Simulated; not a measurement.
# La3F and Y3F in the BiF3 (D0_3) type

Level of theory: DFT PBE, scalar-relativistic, plane waves, PAW. Settings: cutoff 420 eV, Γ-centred meshes spaced at most about 0.3 Å⁻¹, and about 0.25 Å⁻¹ or finer for metals (2π included), Gaussian smearing. No spin polarisation.

The zero of energy is the elements' standard structures at the same level (F₂ as a molecule); no fitted shifts are applied.

La3F in the BiF3 (D0_3) type (Fm-3m (No. 225); invented) has a = 7.659 Å, 28.08 Å³/atom, shortest distance 3.32 Å (La–F and La–La), formation energy -0.27 eV/atom, no gap on its mesh:

```
La F
1.0
     0.00000    3.82960    3.82960
     3.82960    0.00000    3.82960
     3.82960    3.82960    0.00000
La F
3 1
Direct
  0.25000 0.25000 0.25000
  0.75000 0.75000 0.75000
  0.00000 0.00000 0.00000
  0.50000 0.50000 0.50000
```

Task: Predict cell, gap and energy of Y3F in the same type.

Result: Y3F (invented) has a = 7.673 Å, 28.24 Å³/atom, shortest distance 3.32 Å (Y–F and Y–Y), formation energy -0.05 eV/atom, no gap on its mesh. The volume per atom changes by +0.6 % and the formation energy by +0.22 eV/atom (from unrounded values). The covalent radius goes from 2.07 Å (La) to 1.90 Å (Y), a change of -0.17 Å, and the nearest contact of that site goes from 3.32 Å (La–F) to 3.32 Å (Y–F); the electronegativity goes from 1.10 to 1.22. The lowest form of La3F computed here is another, anti-ReO3 type, Pm-3m (invented), 0.43 eV/atom lower. The lowest form of Y3F computed here is another, P4/mmm (invented), 0.37 eV/atom lower.

```
Y F
1.0
     0.00000    3.83664    3.83664
     3.83664    0.00000    3.83664
     3.83664    3.83664    0.00000
Y F
3 1
Direct
  0.50000 0.50000 0.50000
  0.25000 0.25000 0.25000
  0.75000 0.75000 0.75000
  0.00000 0.00000 0.00000
```

A cell with a lower form of its own composition isn't stable at this level. Some structure types and database cells were kept out of the candidates from the start, so a known form may be missing.
